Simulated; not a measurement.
# MoWS4: the cost of one run

Method: DFT PBE+U (U_eff = 3 eV on Mo d, W d), plane waves, PAW, no spin–orbit coupling unless a run says so.

## 1. The structure to begin with

The structure is trigonal, space group P3m1 (No. 156). The conventional cell has a = 3.185 Å, b = 3.185 Å, c = 21.614 Å, α = 90.00°, β = 90.00°, γ = 120.00°. Around Mo (site symmetry 3m) lie 6 S at 2.41 Å. S (site symmetry 3m) is surrounded by 3 W at 2.41 Å. S (site symmetry 3m) has 3 Mo at 2.41 Å as nearest neighbours. Around W (site symmetry 3m) lie 6 S at 2.41 Å.

Structure file:

```xyz
6
Lattice="3.1849 0.0000 0.0000 -1.5924 2.7582 0.0000 0.0000 0.0000 21.6141" Properties=species:S:1:pos:R:3 pbc="T T T"
Mo    0.0000    1.8388    3.2655
S     0.0000    1.8388   11.3019
S     1.5924    0.9194    1.7153
S     1.5924    0.9194    4.8163
S     0.0000    1.8388    8.1840
W     1.5924    0.9194    9.7433
```

Magnetic order typed: opposed in the cell.

An earlier series on this cell reached its lowest free state from «random orbitals: single harmonics, first filling», perhaps among other starts (it ended without moments).

## 2. Random orbitals: single harmonics, second filling

input.yaml reads:

```yaml
crystal:
  lattice:
    - [3.18488881, 0.0, 0.0]
    - [-1.5924444, 2.75819462, 0.0]
    - [0.0, 0.0, 21.61407786]
  atoms:
    - { symbol: Mo, position: [0.3333333333, 0.6666666667, 0.15108382], spin: 1.0 }
    - { symbol: S, position: [0.3333333333, 0.6666666667, 0.52289728] }
    - { symbol: S, position: [0.6666666667, 0.3333333333, 0.07936176] }
    - { symbol: S, position: [0.6666666667, 0.3333333333, 0.22283273] }
    - { symbol: S, position: [0.3333333333, 0.6666666667, 0.37864326] }
    - { symbol: W, position: [0.6666666667, 0.3333333333, 0.45078614], spin: -1.0 }
basis:
  ecutwfc: 420
  ecutrho_ratio: 4
kpoints:
  mp_grid: { grid: [7, 7, 1] }
hamiltonian:
  xc: pbe
  hubbard:
    sites:
      - { site: 0, l: d, u_eff: 3.0, starting_ns: [{ spin: up, occupation_matrix: s0up }, { spin: down, occupation_matrix: s0down }] }
      - { site: 5, l: d, u_eff: 3.0, starting_ns: [{ spin: up, occupation_matrix: s5up }, { spin: down, occupation_matrix: s5down }] }
    occupation_matrices:
      s0up:
        matrix:
          - [0.02, 0.0, 0.0, 0.0, 0.0]
          - [0.0, 0.97, 0.0, 0.0, 0.0]
          - [0.0, 0.0, 0.02, 0.0, 0.0]
          - [0.0, 0.0, 0.0, 0.02, 0.0]
          - [0.0, 0.0, 0.0, 0.0, 0.97]
      s0down:
        matrix:
          - [0.97, 0.0, 0.0, 0.0, 0.0]
          - [0.0, 0.02, 0.0, 0.0, 0.0]
          - [0.0, 0.0, 0.02, 0.0, 0.0]
          - [0.0, 0.0, 0.0, 0.02, 0.0]
          - [0.0, 0.0, 0.0, 0.0, 0.02]
      s5up:
        matrix:
          - [0.02, 0.0, 0.0, 0.0, 0.0]
          - [0.0, 0.02, 0.0, 0.0, 0.0]
          - [0.0, 0.0, 0.02, 0.0, 0.0]
          - [0.0, 0.0, 0.0, 0.02, 0.0]
          - [0.0, 0.0, 0.0, 0.0, 0.02]
      s5down:
        matrix:
          - [0.02, 0.0, 0.0, 0.0, 0.0]
          - [0.0, 0.02, 0.0, 0.0, 0.0]
          - [0.0, 0.0, 0.02, 0.0, 0.0]
          - [0.0, 0.0, 0.0, 0.97, 0.0]
          - [0.0, 0.0, 0.0, 0.0, 0.02]
    ns_hold: { iters: 5 }
scf:
  occupations: { method: gaussian, width: 0.05 }
  lower_state_search: "off"
  max_iter: 150
output:
  forces: true
  stress: true
  eigenvalues: true
  populations: true
  hubbard: { sites: [{ site: 0, l: d }, { site: 5, l: d }] }
magnetization:
  spin_polarized: true
```

The typed matrices put 0.97 on the chosen orbitals and 0.02 on the others, and are held for 5 cycles.

Launch:

```
dft run input.yaml --threads 4 --pin off --max-ram 6144MiB --backend cpu --events-out ev --progress --plain --runs-dir out
```

**Question.** How long does this run take on 4 threads of Intel Xeon Platinum 8488C (Sapphire Rapids), shared host, and how much memory does it need?

About 12 s, with a peak of 0.71 GiB.
